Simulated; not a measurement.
Method: DFT PBE, scalar-relativistic, plane waves, PAW. All cells share a 420 eV cutoff and Γ-centred k meshes spaced at most about 0.3 Å⁻¹ (about 0.25 or finer for metals, 2π included). No spin polarisation.

Temperature and zero-point effects are left out.

Question: Which of these relaxed structures of Ba3SbS2 is the lowest in energy?
A.

```
CELL_PARAMETERS angstrom
4.55994 0.00000 0.00000
-2.27997 3.94902 0.00000
0.00000 0.00000 12.18007
ATOMIC_POSITIONS crystal
Ba 0.33333 0.66667 0.80316
Ba 0.66667 0.33333 0.19684
Ba 0.00000 0.00000 0.50000
Sb 0.00000 0.00000 0.00000
S 0.33333 0.66667 0.34785
S 0.66667 0.33333 0.65215
```

B.

```
CELL_PARAMETERS angstrom
4.19818 0.00000 0.00000
0.00000 4.19818 0.00000
0.00000 0.00000 14.84487
ATOMIC_POSITIONS crystal
Ba 0.00000 0.00000 0.76596
Ba 0.00000 0.00000 0.23404
Ba 0.50000 0.50000 0.50000
Sb 0.00000 0.00000 0.00000
S 0.50000 0.50000 0.70015
S 0.50000 0.50000 0.29985
```

Answer: A. The other, B, lies 0.47 eV/atom higher. Forms: A P-3m1; B P4/mmm. Counting S or Sb atoms around Ba (for each partner element, those within 1.25 times its shortest distance or 1.15 times the sum of covalent radii, where it is the nearest in units of that sum or under 1.3; a slash parts the counts of unlike sites): A has Ba 6; B has Ba 2/5. Both come from invented guesses.

These runs have no spin–orbit coupling, which can matter for Sb. In P-3m1, P4/mmm an odd number of electrons in the primitive cell allows no gap without spin; a larger cell or a magnetic state could open one. A magnetic state wasn't ruled out in cells without spin, among them P-3m1, P4/mmm. Cells relaxed within their symmetry can be saddle points. Some candidate types were left out of the draw beforehand, so a known form may be missing.
